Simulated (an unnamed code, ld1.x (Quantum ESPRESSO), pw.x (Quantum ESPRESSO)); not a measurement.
# From atom to crystal: TM potential for Hf (Z = 72)

Hf (Z = 72), norm-conserving Troullier–Martins (Kleinman–Bylander form), made with ld1.x (Quantum ESPRESSO) 7.5 (PBE, scalar-relativistic). Core [Xe] 4f14, reference 5d2 6s1 6p1. Waves: 6s (bound): rc 2.30 bohr; 5d (bound): rc 2.30 bohr; 6p (bound): rc 3.25 bohr. Local part: the p channel. Core correction: Bessel-smoothed model core, default radius (core density twice the valence density).

Atomic tests: cutoffs needed: 25 Ry and 30 Ry (the cutoffs (Ry, on a coarse ladder) from which the occupation-weighted sum of valence levels, in a spherical-Bessel basis at the reference potential, stays within 10 and 1 mRy of its value at 400 Ry); ghost test: no extra level below or beside the all-electron valence levels (s, d, p, f tested) (spherical-Bessel basis up to 400 Ry, 20 bohr box); largest excitation error: -39 meV (all-electron minus pseudo) for 5d2 6s0 6p0, out of 7 test configurations.

Crystal test: diamond Hf in pw.x 7.5, no spin, 8³ k-points, Fermi–Dirac smearing 0.01 Ry, cutoffs 50/200 Ry. The reference is all-electron LAPW (unnamed code) with the same functional, mesh and smearing; V0 and B0 come from Birch–Murnaghan fits to the pressures at five volumes. Errors are pseudo minus all-electron; Δ is the rms difference of the E(V) curves that follow from these fits, minima aligned, over ±6 % about the mean V0. Mesh and smearing are coarse, so the numbers serve the comparison and aren't converged zero-temperature values; the lattice is a test structure that the element need not adopt.

```csv
V (Å³/atom),P all-electron (GPa),P pseudo (GPa)
33.483,1.58,6.55
34.364,0.76,5.28
35.245,0.00,4.12
36.126,-0.71,3.05
37.007,-1.37,2.07
```

All-electron: a0 = 6.558 Å (V0 = 35.25 Å³/atom), B0 = 29.4 GPa.

Pseudopotential: mean pressure error (GPa): +4.16. The pressure does not cross zero within the volumes sampled, so no fit is given. The largest radius (3.25 bohr) exceeds half the bond length (2.68 bohr), so the spheres overlap, which is one possible source of error among others. This is a poor potential for the solid. The atomic tests give no hint of an error of this size, and its cause was not traced.

Problem. At the middle volume, how do free energy and pressure move when the wave cutoff is lowered (ecutrho kept at four times it)?

Solution.

```
cutoff (Ry)  shift of F (meV/atom)  shift of P (GPa)
         22                 +146.0             -2.89
         30                   +8.9             -0.16
         40                   +4.3             -0.03
```

The run at the middle volume (29 k-points, 7 iterations) took about 10 s on one core of a shared host (Neoverse-V1, 32 threads, 247 GiB, load 38).
